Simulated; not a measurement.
Computed with DFT PBE, scalar-relativistic, plane waves, PAW. All cells share a 420 eV cutoff and Γ-centred k meshes spaced at most about 0.3 Å⁻¹ (2π included). No spin polarisation in the final relaxations.

All energies are static (0 K, no zero-point motion).

Compare these two cells of Sc2AlN3, each relaxed at this level.

A.

```xyz
6
Lattice="3.1021 0.0000 0.0000 -1.5511 2.6865 0.0000 0.0000 0.0000 7.5443" Properties=species:S:1:pos:R:3 pbc="T T T"
Sc    0.0000    1.7910    5.0931
Sc    1.5511    0.8955    2.4512
Al    0.0000    0.0000    0.0000
N     1.5511    0.8955    6.4095
N     0.0000    0.0000    3.7721
N     0.0000    1.7910    1.1348
```

B.

```xyz
12
Lattice="3.4393 0.0000 0.0000 -1.7196 2.9785 0.0000 0.0000 0.0000 15.3362" Properties=species:S:1:pos:R:3 pbc="T T T"
Sc    0.0000    1.9857    5.1098
Sc    0.0000    1.9857   10.0694
Sc    1.7196    0.9928    2.4013
Sc    1.7196    0.9928   12.7780
Al    0.0000    1.9857    0.0176
Al    1.7196    0.9928    7.6857
N     0.0000    1.9857    1.9058
N     0.0000    1.9857    7.2653
N     0.0000    1.9857   12.2090
N     1.7196    0.9928    4.5409
N     1.7196    0.9928    9.5739
N     1.7196    0.9928   14.9334
```

Question: Which form is favoured at zero pressure, and by what margin per atom?

Answer: A is lower, by 104 meV/atom. A has Sc and Al ordered on rock salt sites, space group P-3m1 (No. 164), 10.5 Å³/atom and a gap of 0.42 eV on its mesh; B has Sc and Al ordered on wurtzite sites, space group P6_3mc (No. 186), 13.1 Å³/atom and a gap of 3.19 eV. Counting N atoms around Al and Sc (those within 1.25 times the shortest such distance or 1.15 times the sum of covalent radii), A has Sc 6, Al 6 and B has Sc 4, Al 4. The denser one is the lower, and pressure would at first widen the difference. In A, around Sc lie 6 N at 2.22–2.23 Å, 3 Al at 3.04 Å and 9 Sc at 3.10–3.19 Å; around Al lie 6 N at 2.12 Å and 6 Sc at 3.04 Å; N on a site of symmetry 3m has 3 Al at 2.12 Å and 3 Sc at 2.22 Å; 1 more site not described. In B, Sc on its first site has 4 N at 2.07–2.16 Å; Al is surrounded by 1 N at 1.89 Å, 3 N at 2.03 Å, 6 Sc at 3.10–3.25 Å and 1 N at 3.14 Å; around N on its first site lie 1 Al at 1.89 Å and 3 Sc at 2.05 Å; 3 more sites not described. Both come from invented guesses.

Kohn–Sham gaps at this level usually fall short of measured ones. Cells relaxed within their symmetry can be saddle points.

Of two of the runs behind this (PBE cell relaxation; inputs of 6 to 12 atoms), the shorter needed 15 s of wall time and the longer 54 s, on one thread of AMD EPYC 9R45 (Zen 5). Launch command: `dft run input.yaml --threads 1 --pin off --max-ram 2560MiB --backend cpu --events-out ev --progress --plain --runs-dir out`. The hosts were shared, and the program was a development build.
